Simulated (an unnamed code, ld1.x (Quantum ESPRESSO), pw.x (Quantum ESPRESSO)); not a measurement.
What a changed setting does to a pw.x run (bcc Mg)

Potential: norm-conserving Troullier–Martins (Kleinman–Bylander form), ld1.x (Quantum ESPRESSO) 7.5, PBE; core [Ne], reference 3s1.5 3p0.5; waves: 3s (bound): rc 1.75 bohr; 3p (bound): rc 2.15 bohr; 3d channel at 0.05 Ry: rc 2.15 bohr; local part: all-electron potential smoothed inside 1.85 bohr (lloc = -1); core correction: none.

The reference run (k-mesh 13³, cutoffs 35/140 Ry, Fermi–Dirac 0.01 Ry, mixing_beta 0.4, conv_thr 1e-9, no spin) gives 0.42 GPa at 22.870 Å³/atom, where all-electron LAPW gives 0.19 GPa. This run, with its own iteration cap, changes degauss to 1e-05, a wrong or extreme entry chosen on purpose.

```
&control
  calculation='scf', prefix='x', pseudo_dir='./', outdir='./tmp', tstress=.true., disk_io='none'
/
&system
  ibrav=0, nat=1, ntyp=1, ecutwfc=35, ecutrho=140, nbnd=8,
  occupations='smearing', smearing='fd', degauss=1e-05
/
&electrons
  conv_thr=1e-09, mixing_beta=0.4, electron_maxstep=70
/
ATOMIC_SPECIES
Mg 1.0 Mg.UPF
CELL_PARAMETERS angstrom
  -1.78814222 1.78814222 1.78814222
  1.78814222 -1.78814222 1.78814222
  1.78814222 1.78814222 -1.78814222
ATOMIC_POSITIONS crystal
Mg 0.0000 0.0000 0.0000
K_POINTS automatic
13 13 13 0 0 0
```

```bash
pw.x < Mg.scf.in > Mg.scf.out
```

Task: How does the run end?

Result: It converges in 10 iterations; the free energy moves by +16.9 meV/atom and the pressure by +0.09 GPa. With next to no smearing the run approaches the zero-width result on this mesh, which converges more slowly with k-points.

```
Message from routine setup:
     using ibrav=0 with symmetry is DISCOURAGED, use correct ibrav instead
     lattice parameter (alat)  =       5.8528  a.u.
     unit-cell volume          =     154.3344 (a.u.)^3
     number of electrons       =         2.00
     number of Kohn-Sham states=            8
     kinetic-energy cutoff     =      35.0000  Ry
     charge density cutoff     =     140.0000  Ry
     scf convergence threshold =      1.0E-09
     Exchange-correlation= PBE
     number of k points=    84  Fermi-Dirac smearing, width (Ry)=  0.0000
     iteration #  1     ecut=    35.00 Ry     beta= 0.40
     total energy              =      -1.76247679 Ry
     estimated scf accuracy    <       0.00284051 Ry
     iteration #  2     ecut=    35.00 Ry     beta= 0.40
     total energy              =      -1.76294141 Ry
     estimated scf accuracy    <       0.00104082 Ry
     iteration #  3     ecut=    35.00 Ry     beta= 0.40
     total energy              =      -1.76299525 Ry
     estimated scf accuracy    <       0.00000312 Ry
     iteration #  4     ecut=    35.00 Ry     beta= 0.40
     c_bands:  2 eigenvalues not converged
     total energy              =      -1.76307422 Ry
     estimated scf accuracy    <       0.00001040 Ry
     iteration #  5     ecut=    35.00 Ry     beta= 0.40
     total energy              =      -1.76310932 Ry
     estimated scf accuracy    <       0.00000015 Ry
     iteration #  6     ecut=    35.00 Ry     beta= 0.40
     total energy              =      -1.76310940 Ry
     estimated scf accuracy    <       0.00000001 Ry
     iteration #  7     ecut=    35.00 Ry     beta= 0.40
     total energy              =      -1.76310938 Ry
     estimated scf accuracy    <       0.00000001 Ry
     iteration #  8     ecut=    35.00 Ry     beta= 0.40
     total energy              =      -1.76310939 Ry
     estimated scf accuracy    <       0.00000001 Ry
     iteration #  9     ecut=    35.00 Ry     beta= 0.40
     total energy              =      -1.76310941 Ry
     estimated scf accuracy    <          7.4E-09 Ry
     iteration # 10     ecut=    35.00 Ry     beta= 0.40
     the Fermi energy is     3.6997 ev
!    total energy              =      -1.76310941 Ry
     estimated scf accuracy    <          1.8E-10 Ry
     smearing contrib. (-TS)   =      -0.00000006 Ry
     The total energy is F=E-TS. E is the sum of the following terms:
     one-electron contribution =       1.24505973 Ry
     hartree contribution      =       0.00414440 Ry
     xc contribution           =      -0.85834670 Ry
     ewald contribution        =      -2.15396677 Ry
     convergence has been achieved in  10 iterations
          total   stress  (Ry/bohr**3)                   (kbar)     P=        5.02
     Message from routine punch:
     Nothing written, as per user request (disk_io='none')
```

The run took about 5.3 s on one core of a shared host (Neoverse-V2, 96 threads, 742 GiB, load 51).
